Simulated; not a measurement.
## Quadrupolar parameters in SiO2 at a changed volume

The cell is a structure deposited in the COD, relaxed with PBE at fixed cell and then changed (volume scaled by 1.02, ions relaxed).

Space group P3_121 (No. 152); a = 4.8066, c = 5.3397 Å, γ = 120.00°.

```csv
site,Wyckoff,site symmetry,x,y,z
Si,3b,.2.,0.4576,0.0000,0.8333
O,6c,1,0.4051,0.2875,0.7306
```

One atom of each set is listed.

Method: Kohn–Sham DFT, PBE, plane waves and PAW, scalar-relativistic, 420 eV cutoff, Γ-centred 7×7×6 k-points, Fermi–Dirac smearing 0.02 eV.

V_zz is the principal component of the electric field gradient with the largest magnitude, η = (V_xx − V_yy)/V_zz and C_Q = eQV_zz/h.

¹⁷O: I = 5/2, Q = -25.58 mb. Nuclear quadrupole moments: year-2017 set (Pyykkö).

```json
{"site": "Si", "atoms": "3", "first shell": "4 O at 1.62–1.63 Å", "V_zz (10²¹ V/m²)": "-0.56", "η": "0.90", "C_Q (MHz)": "–"}
{"site": "O", "atoms": "6", "first shell": "2 Si at 1.62–1.63 Å, angle 136°", "V_zz (10²¹ V/m²)": "8.89", "η": "0.32", "C_Q (MHz)": "-5.50"}
```

At O V_zz runs parallel to the line that joins its two neighbours (within 1°).

Si has no stable isotope with a ground-state quadrupole moment in the table, so no C_Q is given.

At this changed cell the PBE pressure is 5 GPa.

Time and hardware: the run behind this (9 atoms in its input) took 8.2 s of wall time on 4 threads of Intel Xeon Platinum 8488C (Sapphire Rapids), with a peak memory of 0.54 GiB. The command was `dft run input.yaml --threads 4 --pin off --max-ram 8192MiB --backend cpu --events-out ev --progress --plain --runs-dir out`. The host was shared with other jobs. The program was a development build.
